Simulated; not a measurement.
All numbers below come from DFT PBE, scalar-relativistic, plane waves, PAW. All cells share a 420 eV cutoff and Γ-centred k meshes spaced about 0.3 Å⁻¹ or finer (0.25 for metals, 2π included). No spin polarisation.

Relaxed structures of Tl₂Te₂S, with energies over the first row. Coordination counts Te or Tl atoms around S (for each partner element, those within 1.25 times its shortest distance or 1.15 times the sum of covalent radii, where it is the nearest in units of that sum or under 1.3; a plus sign parts groups by distance over the sum of covalent radii; the shortest distance is added where it exceeds 1.18 times the sum of covalent radii).

| # | form | sites | V (Å³/atom) | coordination | ΔE (meV/atom) |
| --- | --- | --- | --- | --- | --- |
| 1 | Cm | Tl 2a, 2a; Te 2a, 2a; S 2a | 41.1 | S 1+4 | 0 |
| 2 | P6_3/mmc | Tl 4e; Te 4f; S 2c | 35.8 | S 6 from 3.2 Å | 61 |
| 3 | R-3m | Tl 6c; Te 6c; S 3a | 29.9 | S 6 | 80 |

A further structure, relaxed alike:

Space group P-3m1 (No. 164). a = 4.764 Å, b = 4.764 Å, c = 10.232 Å, α = 90.00°, β = 90.00°, γ = 120.00°
```csv
atom,site,symmetry,x,y,z
Tl,2d,3m.,0.3333,0.6667,0.1384
Te,2d,3m.,0.3333,0.6667,0.5456
S,1a,-3m.,0.0000,0.0000,0.0000
```

Question: Place it among the others.

Answer: It falls between rows 1 and 2, 41 meV/atom above row 1, with space group P-3m1 (No. 164) and 40.2 Å³/atom. Counting Te or Tl atoms around S, this cell has S 6 from 3.1 Å and row 1 has S 1+4. This cell holds Te–Te nets (shortest 2.90 Å); in row 1 the shortest Te–Te distance is 3.06 Å, near bonding range too. Around Tl lie 3 S at 3.09 Å; Te is surrounded by 3 Te at 2.90 Å; around S lie 6 Tl at 3.09 Å.

The k mesh leaves some 4 meV/atom of noise in the energy of each metallic cell. No dispersion correction is applied, so the spacing and binding between layers, chains or molecules are poorly described (P-3m1), and this can change margins and order among such cells. These runs have no spin–orbit coupling, which can matter for Te and Tl. With atoms moved at random, row 1 (by 20 meV/atom) fell into a lower structure. Row 2, row 3 and the further cell had no clear such test and can be saddle points.

Wall time of the runs, where recorded: PBE cell relaxation (4 runs, 5 to 10 atoms), 78 s to 9.1 min each on one thread; PBE phonon run, 16 min on 3 threads. They ran on Arm Neoverse V1. Launch command of the longest: `dft run input.yaml --threads 3 --pin off --max-ram 7680MiB --backend cpu --events-out ev --progress --plain --runs-dir out`. The times give a sense of scale, and aren't a controlled comparison. The hosts were shared with other jobs. The program was a development build.
